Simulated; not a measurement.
# Kick test of a cell of Y₂Ge₃

The cell was found from a structure generator's guess, not taken from experiment.

Computed with an electronic-structure code, DFT PBE, scalar-relativistic, plane waves, PAW. Cutoff 420 eV; k points 6×6×10 on the computed 10-atom cell (Γ-centred); Gaussian smearing, width 0.10 eV; no spin polarisation.

The cell below (10 atoms, space group P4/mbm (No. 127)) is relaxed within its symmetry.

```cif
data_structure
_symmetry_space_group_name_H-M 'P 1'
_symmetry_Int_Tables_number 1
_cell_length_a 7.2653
_cell_length_b 7.2653
_cell_length_c 4.2024
_cell_angle_alpha 90.000
_cell_angle_beta 90.000
_cell_angle_gamma 90.000
_cell_volume 221.82
loop_
_atom_site_label
_atom_site_type_symbol
_atom_site_fract_x
_atom_site_fract_y
_atom_site_fract_z
_atom_site_occupancy
Y1 Y 0.67884 0.17884 0.50000 1
Y2 Y 0.17884 0.32116 0.50000 1
Y3 Y 0.32116 0.82116 0.50000 1
Y4 Y 0.82116 0.67884 0.50000 1
Ge1 Ge 0.50000 0.50000 0.00000 1
Ge2 Ge 0.00000 0.00000 0.00000 1
Ge3 Ge 0.87628 0.37628 0.00000 1
Ge4 Ge 0.37628 0.12372 0.00000 1
Ge5 Ge 0.12372 0.62372 0.00000 1
Ge6 Ge 0.62372 0.87628 0.00000 1
```

For the test it was strained at random (σ = 1.5 % a component), the atoms were moved at random (σ = 0.10 Å), and all was relaxed again on a coarse 6×4×4 mesh (in the run’s order of axes) with 0.20 eV smearing, with no symmetry imposed.

Q: What happens?

A: It doesn't return. The energy falls by 46 meV/atom on that mesh, the volume changes by 0.8 %, and the end has space group Pmma (No. 51) at a loose tolerance. Relaxed again on a 6×10×6 mesh with 0.10 eV smearing, the new structure lies 31 meV/atom below the first (mesh in the axes of the run's cell; the cell below is made exact in the group named). Space group Pmma (No. 51), orthorhombic, a = 7.873 Å, b = 4.123 Å, c = 6.901 Å. Around Y on a site of symmetry 2/m lie 8 Ge at 3.00–3.02 Å; around Y on a site of symmetry mm2 lie 10 Ge at 3.02–3.26 Å; Ge on a site of symmetry m has 2 Ge at 2.61–2.62 Å, 4 Y at 3.02 Å, 2 Y at 3.26 Å and 1 Ge at 3.28 Å; Ge on a site of symmetry mm2 is surrounded by 2 Ge at 2.62 Å and 6 Y at 3.00–3.10 Å.

```yaml
crystal:
  lattice:
    - [7.87309, 0.00000, 0.00000]
    - [0.00000, 4.12282, 0.00000]
    - [0.00000, 0.00000, 6.90116]
  atoms:
    - { symbol: Y, position: [0.00000, 0.50000, 0.50000] }
    - { symbol: Y, position: [0.25000, 0.50000, 0.96960] }
    - { symbol: Y, position: [0.75000, 0.50000, 0.03040] }
    - { symbol: Y, position: [0.50000, 0.50000, 0.50000] }
    - { symbol: Ge, position: [0.45823, 0.00000, 0.18288] }
    - { symbol: Ge, position: [0.95823, 0.00000, 0.81712] }
    - { symbol: Ge, position: [0.25000, 0.00000, 0.63411] }
    - { symbol: Ge, position: [0.04177, 0.00000, 0.18288] }
    - { symbol: Ge, position: [0.54177, 0.00000, 0.81712] }
    - { symbol: Ge, position: [0.75000, 0.00000, 0.36589] }
```

Wall times with 10 atoms in the input, where recorded: PBE single point, 9.3 s; PBE cell relaxation (3 runs), 2.3 to 7.1 min each. They ran on one thread of Intel Xeon 6975P-C (Granite Rapids). Launch command: `dft run input.yaml --threads 1 --pin off --max-ram 2560MiB --backend cpu --events-out ev --progress --plain --runs-dir out`. Each time covers all that its run computed. The hosts were shared with other jobs. The program was a development build.
